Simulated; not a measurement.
The elements of this relaxed trial crystal are hidden behind letters.

```
lattice vectors (Å)
  -1.8109    1.8109    7.6148
   1.8109   -1.8109    7.6148
   1.8109    1.8109   -7.6148
fractional positions
X 0.0000 0.0000 0.0000
X 0.3461 0.3461 0.0000
X 0.6539 0.6539 0.0000
Z 0.1669 0.1669 0.0000
Z 0.8331 0.8331 0.0000
```

These are results of DFT PBE, scalar-relativistic, plane waves, PAW, not measurements. Settings of the last relaxation (5-atom cell): 420 eV, 14×14×14 k points, Gaussian smearing of 0.02 eV, no spin polarisation.

| Property | Result |
| --- | --- |
| Space group | I4/mmm (No. 139) |
| Conventional cell | a = 3.622 Å, c = 15.230 Å |
| Volume per atom | 19.98 Å³ |
| Density | 2.28 g/cm³ |
| Formation energy | −0.948 eV/atom |
| Gap on the 14×14×14 mesh of the 5-atom cell | 0.43 eV |

Energies are uncorrected and count from the elements' standard states at the same level.

Task: X is an s-block element of period 3 and Z is a p-block element of period 3. Which elements are they?

Result: X = Mg, Z = S, so the formula is Mg3S2. Density times volume gives a mean mass of 2.28 × 19.98/1.6605 = 27.4 u per atom, and this set has 27.4 u. Among the elements that the hints allow, noble gases aside, only these give it. Mg on a site of symmetry 4/mmm is surrounded by 2 S at 2.54 Å; Mg on a site of symmetry 4mm is surrounded by 4 S at 2.57 Å and 1 S at 2.73 Å; S has 5 Mg at 2.54–2.57 Å and 1 Mg at 2.73 Å.

Kohn–Sham gaps at this level usually fall short of measured ones. A later test with randomly moved atoms came back to the same energy, though modes that don't fit the test's cell weren't probed. Another cell of the same search, in P6_3mc, lies 88 meV/atom lower, so this cell isn't the stable form at this level.

Time and hardware: 4 of the runs behind this (PBE cell relaxation; inputs of 5 to 10 atoms) took 11 s to 3.7 min of wall time each, on one thread of AMD EPYC 9R45 (Zen 5). Launch command: `dft run input.yaml --threads 1 --pin off --max-ram 2560MiB --backend cpu --events-out ev --progress --plain --runs-dir out`. The hosts were shared with other jobs. The program was a development build.
